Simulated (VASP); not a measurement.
# Si63C64 (a cell with a defect) in VASP: hyperfine couplings with PBE

Aim: the hyperfine couplings of Si63C64 (a cell with a defect) with PBE.

All numbers are computed with VASP 6.6.1; they aren't measurements. Logs are shortened: lines on timing, memory, paths and dates and some standing lists are left out, and cuts for length are marked.

## (1) The structure

The cell holds a defect, 127 atoms: a = 12.376 Å, b = 12.376 Å, c = 10.130 Å, α = 90.00°, β = 90.00°, γ = 120.00°.

The cell was built by a generator and needn't be a form met in nature.

## (2) Hyperfine couplings, PBE, collinear spin, ferromagnetic start

INCAR

```
SYSTEM = Si63C64
  PREC = Accurate
  ENCUT = 420
  EDIFF = 1E-7
  ISMEAR = 0
  SIGMA = 0.01
  LREAL = .False.
  LASPH = .True.
  NELM = 60
  ALGO = Fast
  ISIF = 2
  LWAVE = .False.
  LCHARG = .False.
  ISPIN = 2
  MAGMOM = 0 0 0 0 0 0 0 0 0 0 0 0 0 0 0 0 0 0 0 0 0 0 0 0 0 0 0 0 0 0 0 0 0 0 0 0 0 0 0 0 0 0 0 0 0 0 0 0 0 0 0 0 0 0 0 0 0 0 0 0 0 0 0 0.75 0 0 0.75 0 0 0 0 0 0 0 0 0 0 0 0 0 0 0 0 0 0 0 0 0 0 0 0 0 0 0 0 0 0 0 0 0 0 0 0 0 0 0 0 0 0 0 0 0 0 0 0.75 0 0 0 0 0 0 0 0 0 0 0 0.75
  LORBIT = 11
  NUPDOWN = 3
  GGA = PE
  LHYPERFINE = .True.
  NELECT = 509
  ISYM = 0
  NCORE = 4
  LDMATRIX = .True.
  NGYROMAG = -8.4655 10.7084
  LEFG = .True.
```

KPOINTS

```
regular mesh
0
Gamma
  1 1 1
  0 0 0
```

POSCAR

```
Si63C64                                 
1.0
   12.3760000000      0.0000000000      0.0000000000
   -6.1880000000     10.7179303972      0.0000000000
    0.0000000000      0.0000000000     10.1300000000
  Si              C             
    63    64
Direct
     0.0833993889097032    0.1667987883953288    0.2489591120097579
     0.9999999931938243    0.9999999852359160    0.4986956717471249
     0.1666645734929108    0.0833322756723866    0.7503127588879089
     0.0004477957783804    0.2492699633573588    0.0002162801473360
     0.0833626644599387    0.4166779670994563    0.2496607949869830
     0.0004484542010183    0.2503973350496536    0.4999127002182597
[... 119 lines left out ...]
     0.7496895853402482    0.7500039142216227    0.6862936184377536
     0.9080247801009541    0.8160496232293927    0.9314907978073085
```

Potentials or basis: VASP PAW PBE potentials, release 64 (Si, C).

Command:

```bash
$ cat potpaw_PBE.64/Si/POTCAR potpaw_PBE.64/C/POTCAR > POTCAR
$ mpirun -np 8 vasp_std > vasp.out
```

OUTCAR:

```text
SYSTEM = Si63C64
   PREC = Accurate
   ENCUT = 420
   EDIFF = 1E-7
   ISMEAR = 0
   LREAL = .False.
   LASPH = .True.
   NELM = 60
   ISIF = 2
   ISPIN = 2
   LORBIT = 11
   NUPDOWN = 3
   GGA = PE
   NELECT = 509
   ISYM = 0

 ion  position               nearest neighbor table
   1  0.083  0.167  0.249-  64 1.84  68 1.89  84 1.89  65 1.92   4 3.08  20 3.08  17 3.09  49 3.09
                             5 3.09  21 3.09  61 3.10  13 3.10   2 3.10   6 3.11  22 3.11
   2  1.000  1.000  0.499-  77 1.90 125 1.90  65 1.90  66 1.91  18 3.10  62 3.10  14 3.10  22 3.10
                            50 3.10   6 3.10  61 3.10   1 3.10  13 3.10   3 3.11  63 3.11  51 3.11
   3  0.167  0.083  0.750-  67 1.84  66 1.90  82 1.90  86 1.90  19 3.09  23 3.09  15 3.09   7 3.09
                            20 3.09  16 3.09  51 3.09  63 3.09  18 3.10  22 3.10   2 3.11
   4  0.000  0.249  0.000- 115 1.83  71 1.89  68 1.90 119 1.91  20 3.07   1 3.08  48 3.09  49 3.09
                            51 3.09  24 3.10   5 3.10  52 3.10   7 3.10  55 3.10   8 3.11
   5  0.083  0.417  0.250-  68 1.89  72 1.89  88 1.90  69 1.91   1 3.09   8 3.09  21 3.09  53 3.09
                            25 3.09   9 3.09  49 3.09  24 3.10   6 3.10   4 3.10  10 3.10  26 3.10
   6  0.000  0.250  0.500-  65 1.88  70 1.89  69 1.89 113 1.90  22 3.09  26 3.09   7 3.09  10 3.09
                            54 3.09   2 3.10  55 3.10   5 3.10  50 3.10  51 3.10  49 3.11   1 3.11
   7  0.166  0.333  0.749-  86 1.89  70 1.89  90 1.90  71 1.91  55 3.09  23 3.09  51 3.09   3 3.09
                            22 3.09   6 3.09  26 3.10  11 3.10  27 3.10   4 3.10  20 3.10  24 3.10
   8  0.000  0.500  0.000- 123 1.88 119 1.88  75 1.89  72 1.90  24 3.09  28 3.09   5 3.09   9 3.09
                            53 3.09  56 3.10  52 3.10  11 3.10  55 3.10  59 3.10  12 3.11   4 3.11
   9  0.083  0.667  0.250-  76 1.89  72 1.89  92 1.90  73 1.91  13 3.09   8 3.09  29 3.09  53 3.09
[... 159 lines left out ...]
 114  0.750  1.000  0.686-  50 1.89  47 1.89  35 1.89  51 1.90
 115  0.908  0.092  0.931-   4 1.83  48 1.83  51 1.84
 116  0.750  0.250  0.187-  53 1.90  33 1.90  49 1.90  52 1.90
 117  0.833  0.417  0.438-  58 1.89  54 1.89  10 1.90  53 1.91
 118  0.750  0.250  0.687-  39 1.90  54 1.90  55 1.90  35 1.90
 119  0.917  0.334  0.938-   8 1.88  52 1.89  55 1.91   4 1.91
 120  0.750  0.500  0.187-  37 1.90  53 1.90  57 1.90  56 1.90
 121  0.833  0.667  0.438-  58 1.89  62 1.90  14 1.90  57 1.91
 122  0.750  0.500  0.687-  39 1.90  58 1.90  43 1.90  59 1.90
 123  0.917  0.583  0.938-   8 1.88  56 1.89  59 1.91  12 1.91
 124  0.750  0.750  0.187-  41 1.89  61 1.89  57 1.89  60 1.90
 125  0.832  0.916  0.439-  50 1.88  62 1.88   2 1.90  61 1.92
 126  0.750  0.750  0.686-  62 1.89  47 1.89  43 1.89  63 1.90
 127  0.908  0.816  0.931-  60 1.83  12 1.83  63 1.84

IMPORTANT INFORMATION: All symmetrisations will be switched off!
NOSYMM: (Re-)initialisation of all symmetry stuff for point group C_1.

[... 1415 lines left out ...]
  ion      A_pw      A_1PS     A_1AE     A_1c      A_tot
 -------------------------------------------------------------
   1      -0.036    -0.036     5.981     0.003     5.981
   2      -0.007    -0.007    -1.272    -0.036    -1.272
   3      -0.036    -0.036     5.785    -0.006     5.785
   4      -0.038    -0.038     7.500     0.024     7.500
   5      -0.002    -0.002     0.424     0.002     0.424
   6       0.008     0.008     0.122     0.019     0.123
[... 119 lines left out ...]
 126       0.339     0.341     1.580    -0.593     1.578
 127      10.806    10.885    46.141   -19.044    46.062
 -------------------------------------------------------------

 Dipolar hyperfine coupling parameters (MHz)
 ---------------------------------------------------------------------
  ion      A_xx      A_yy      A_zz      A_xy      A_xz      A_yz
 ---------------------------------------------------------------------
   1       0.184    -0.257     0.073    -0.000    -0.000     0.304
   2       0.262     0.262    -0.524    -0.000    -0.000     0.000
   3       0.009     0.187    -0.197    -0.154    -0.457    -0.264
   4       0.145    -0.333     0.188     0.104    -0.035    -0.043
   5       0.049    -0.011    -0.038     0.070    -0.010    -0.060
   6      -0.049     0.179    -0.129     0.210     0.210    -0.111
[... 119 lines left out ...]
 126      -0.087    -0.429     0.516     0.347     0.764     0.223
 127     -16.142    27.423   -11.281    -0.000     0.000    14.898
 ---------------------------------------------------------------------

 Total hyperfine coupling parameters after diagonalization (MHz)
 (convention: |A_zz| > |A_xx| > |A_yy|)
 ----------------------------------------------------------------------
  ion      A_xx      A_yy      A_zz     asymmetry (A_yy - A_xx)/ A_zz
 ----------------------------------------------------------------------
   1       6.165     5.543     6.235      -0.100
   2      -1.010    -1.010    -1.796      -0.000
   3       6.061     5.116     6.177      -0.153
   4       7.634     7.144     7.723      -0.063
   5       0.412     0.327     0.532      -0.161
   6      -0.268     0.209     0.427       1.116
[... 119 lines left out ...]
 126       1.175     0.850     2.707      -0.120
 127      29.921    29.711    78.555      -0.003
 ---------------------------------------------------------------------

 Spin-spin contribution to zero-field splitting tensor (MHz)
 ---------------------------------------------------------------
      D_xx      D_yy      D_zz      D_xy      D_xz      D_yz
 ---------------------------------------------------------------
      8.770     8.767   -17.538    -0.002     0.000    -0.000
 ---------------------------------------------------------------

 after diagonalization
 ---------------------------------------------
     D_diag          eigenvector (x,y,z)
 ---------------------------------------------
      8.766       0.482     0.876     0.000
      8.771      -0.876     0.482    -0.000
    -17.538      -0.000     0.000     1.000
---------------------------------------------

 total charge

# of ion       s       p       d       tot
------------------------------------------
    1        0.704   0.974   0.000   1.678
    2        0.701   0.952   0.000   1.654
    3        0.704   0.973   0.000   1.678
    4        0.704   0.975   0.000   1.679
    5        0.705   0.966   0.000   1.670
    6        0.703   0.969   0.000   1.672
[... 119 lines left out ...]
  126        0.834   1.710   0.000   2.544
  127        0.862   1.629   0.000   2.491
--------------------------------------------------
tot         97.866 169.865   0.000 267.731

 magnetization (x)

# of ion       s       p       d       tot
------------------------------------------
    1       -0.002  -0.004   0.000  -0.006
    2        0.000  -0.001   0.000  -0.001
    3       -0.002  -0.004   0.000  -0.006
    4       -0.002  -0.004   0.000  -0.007
    5       -0.000  -0.000   0.000  -0.000
    6        0.000   0.001   0.000   0.001
[... 119 lines left out ...]
  126        0.001   0.009   0.000   0.009
  127        0.022   0.277   0.000   0.298
--------------------------------------------------
tot          0.095   1.431   0.000   1.526
```

OSZICAR:

```text
N       E                     dE             d eps       ncg     rms          rms(c)
DAV:   1     0.147032105009E+04    0.14703E+04   -0.20559E+05  1296   0.121E+03
DAV:   2    -0.879105525592E+03   -0.23494E+04   -0.22385E+04  1584   0.233E+02
[... 16 lines left out ...]
RMM:  19    -0.938812499996E+03   -0.16179E-05   -0.19502E-05  1583   0.694E-03    0.125E-02
RMM:  20    -0.938812494598E+03    0.53983E-05   -0.36621E-06  1501   0.304E-03    0.789E-03
RMM:  21    -0.938812490370E+03    0.42278E-05   -0.10115E-05  1455   0.394E-03    0.854E-04
RMM:  22    -0.938812490756E+03   -0.38576E-06   -0.68765E-07  1459   0.165E-03    0.538E-04
RMM:  23    -0.938812490919E+03   -0.16323E-06   -0.13569E-07   854   0.664E-04    0.359E-04
RMM:  24    -0.938812490872E+03    0.47010E-07   -0.67279E-08   826   0.375E-04
   1 F= -.93881249E+03 E0= -.93881249E+03  d E =-.151377E-23  mag=     3.0000
```

It took 11 min on 8 MPI ranks of AMD EPYC 9R45 (Zen 5), shared host; peak memory 0.37 GiB.

Results:

| Quantity | Value |
| --- | --- |
| Free energy | -938.8125 eV |
| Largest force | 0.008 eV/Å |
| Net moment | 3.00 μB per cell |
| Site moments | Si -0.01, -0.00, +0.00, +0.01; C +0.31, +0.02, +0.03, +0.30, +0.00, +0.01, -0.00 μB |
| Valence electrons inside the program's atomic spheres | Si 1.68, 1.65, 1.67; C 2.49, 2.54, 2.53 |

Forces in eV/Å, atoms in the order of the input:
```
Si   0.000  0.002  0.002
Si   0.000  0.000  0.001
Si  -0.001  0.000  0.003
Si   0.001  0.000  0.000
Si  -0.001 -0.002 -0.001
Si  -0.002 -0.001  0.003
Si   0.000 -0.003 -0.003
Si  -0.006 -0.003  0.002
Si  -0.002  0.000 -0.001
Si  -0.003 -0.002  0.001
Si  -0.004 -0.003 -0.004
Si   0.000  0.001  0.000
Si   0.002 -0.001  0.002
Si  -0.001 -0.001  0.003
Si  -0.003  0.001 -0.003
Si  -0.001 -0.001  0.000
Si  -0.001  0.000  0.000
Si   0.000  0.002  0.003
Si  -0.003 -0.001  0.001
Si  -0.001  0.000  0.000
Si   0.001 -0.002 -0.001
Si   0.002 -0.001  0.003
Si  -0.002 -0.002  0.001
Si   0.000 -0.003 -0.001
Si   0.000  0.000 -0.006
Si   0.000 -0.002 -0.004
Si   0.004 -0.003 -0.004
Si  -0.003  0.002 -0.001
Si  -0.001  0.002 -0.001
Si  -0.002  0.001 -0.004
Si   0.000  0.005 -0.004
Si   0.000  0.007  0.002
Si   0.000  0.003  0.002
Si   0.000  0.003  0.001
Si   0.003 -0.001  0.001
Si  -0.001  0.000  0.003
Si   0.003 -0.002  0.002
Si   0.004  0.002  0.002
Si   0.000  0.000 -0.003
Si   0.006 -0.003  0.002
Si   0.002  0.000 -0.001
Si   0.003 -0.002  0.001
Si   0.001  0.003  0.001
Si   0.003  0.002 -0.001
Si   0.001  0.002 -0.001
Si   0.002  0.001 -0.004
Si   0.003  0.001 -0.003
Si   0.001 -0.001  0.000
Si   0.001  0.000  0.000
Si   0.000  0.002  0.003
Si   0.001  0.000  0.003
Si   0.001  0.000  0.003
Si  -0.003 -0.002  0.002
Si  -0.004  0.002  0.002
Si   0.002 -0.002  0.001
Si   0.000  0.001  0.003
Si   0.000  0.001  0.000
Si   0.000 -0.005  0.002
Si  -0.001  0.003  0.001
Si   0.000  0.001  0.000
Si  -0.002 -0.001  0.002
Si   0.001 -0.001  0.003
Si   0.000  0.001  0.003
C    0.000  0.000  0.006
C    0.000 -0.004  0.003
C    0.000  0.000  0.002
C    0.001  0.000  0.004
C    0.000 -0.002  0.001
C    0.001 -0.002 -0.004
C   -0.001  0.001 -0.001
C    0.000  0.004  0.001
C    0.003  0.002 -0.002
C   -0.001  0.002 -0.004
C    0.000  0.000 -0.001
C    0.003  0.002  0.001
C   -0.002  0.001  0.001
C   -0.004  0.002  0.003
C    0.000 -0.002 -0.001
C    0.003 -0.002  0.001
C   -0.002  0.001  0.001
C   -0.004 -0.003 -0.002
C    0.002  0.000 -0.001
C    0.000  0.000  0.001
C    0.000 -0.002  0.001
C   -0.001 -0.002 -0.004
C    0.001  0.001 -0.001
C    0.000  0.000  0.001
C    0.000  0.000 -0.007
C    0.000  0.000 -0.003
C    0.000  0.001  0.002
C   -0.003  0.002  0.001
C    0.000  0.000 -0.007
C   -0.002  0.000 -0.004
C    0.001  0.000  0.002
C    0.000 -0.003  0.001
C    0.000 -0.004 -0.002
C    0.000 -0.008  0.000
C    0.000  0.000 -0.001
C    0.000  0.000  0.001
C    0.000  0.000 -0.004
C   -0.007  0.004  0.000
C   -0.001 -0.001  0.002
C    0.000  0.000  0.005
C   -0.003  0.002 -0.002
C    0.001  0.002 -0.004
C    0.000  0.000 -0.001
C    0.000  0.000  0.001
C    0.000  0.000 -0.007
C    0.002  0.000 -0.004
C   -0.001  0.000  0.002
C   -0.003 -0.002  0.001
C    0.002  0.001  0.001
C    0.004 -0.003 -0.002
C   -0.002  0.000 -0.001
C   -0.001  0.000  0.004
C    0.000  0.000 -0.004
C    0.007  0.004  0.000
C    0.001 -0.001  0.002
C    0.000  0.000  0.001
C    0.000 -0.001 -0.004
C    0.000  0.005 -0.002
C    0.000  0.002  0.002
C    0.000  0.000  0.001
C    0.002  0.001  0.001
C    0.004  0.002  0.003
C    0.000 -0.002 -0.001
C    0.000 -0.001  0.004
```

Caveat: the cell carries a net charge on a neutralising background, which shifts energy and pressure; the total moment is fixed, so each spin has its own Fermi level.
